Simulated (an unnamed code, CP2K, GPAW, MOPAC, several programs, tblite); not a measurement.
**MgCdTe2 from cheap methods to r2SCAN**

MgCdTe2 is computed with 11 methods, from the cheapest up to r2SCAN.

Computed with MOPAC, tblite, CP2K, GPAW, the unnamed code (versions at each run) (no spin polarisation, static lattice; gaps from single points on the cell relaxed beforehand with r²SCAN, unless a step's input says otherwise).

## Step 1: Starting point

Symmetry: P-4m2, No. 115, tetragonal system. The conventional cell has a = 4.613 Å, b = 4.613 Å, c = 6.486 Å, α = 90.00°, β = 90.00°, γ = 90.00°. Mg (site symmetry -4m2) is surrounded by 4 Te at 2.80 Å. Te (site symmetry 2mm) is surrounded by 2 Mg at 2.80 Å and 2 Cd at 2.84 Å. Around Cd (site symmetry -4m2) lie 4 Te at 2.84 Å.

Coordinates:

```
Mg Te Cd
1.0
     4.61294    0.00000    0.00000
     0.00000    4.61294    0.00000
     0.00000    0.00000    6.48576
Mg Te Cd
1 2 1
Direct
  0.00000 0.00000 0.00000
  0.00000 0.50000 0.24430
  0.50000 0.00000 0.75570
  0.50000 0.50000 0.50000
```

The structure type (ordered alloy on zincblende lattice) is imposed and need not be the compound's stable one.

**Question.** The methods are PM6, PM7, GFN1-xTB (tblite), GFN2-xTB (tblite), PBE/DZVP, PBE/single-zeta, PBE/SZV, coarse PBE, GLLB-SC, PBE, r2SCAN. What gap does r2SCAN give on this cell, and which other methods (full PBE left aside) come nearest to r2SCAN and farthest in gap, volume and bulk modulus?

| quantity | value |
| --- | --- |
| r2SCAN | gap 2.00 eV, 34.50 Å³/atom, B₀ 39 GPa |
| gap: nearest and farthest of the other methods | PBE/DZVP, PBE/single-zeta (about 0.56 eV off); PM7 (+4.94 eV) |
| volume: nearest and farthest of the other methods | GFN1-xTB (tblite) (+0.4 %), PBE/SZV (+7.5 %) |
| bulk modulus: nearest and farthest of the other methods | GFN1-xTB (tblite) (-4 %), GFN2-xTB (tblite) (-25 %) |

For the gap (full PBE left aside), PBE/DZVP, PBE/single-zeta tie for nearest to r2SCAN; PM7 is farthest. For the volume, of the 4 methods compared (full PBE left aside), GFN1-xTB (tblite) comes nearest to r2SCAN and PBE/SZV is farthest. For the bulk modulus, of the 4 methods compared (full PBE left aside), GFN1-xTB (tblite) comes nearest to r2SCAN and GFN2-xTB (tblite) is farthest. A minimal basis or a coarse cutoff and mesh shifts results by its own error, so closeness to r2SCAN can be chance. Cluster runs see only the k-points that fold onto the zone centre, so their gaps can miss the band edges. GLLB-SC is compared with its derivative discontinuity added. PM6 ended in an unphysical state and is left out of the comparison. No volume is given for PM7, PBE/single-zeta, coarse PBE, which can hide a larger miss. CPU: 72 s (GLLB-SC). r2SCAN is a yardstick, not the truth: it usually gives gaps below the measured ones. Spin-orbit coupling is left out throughout.

Hardware for the timed runs behind this: 1 to 2 threads of Arm Neoverse N1. The hosts were shared.
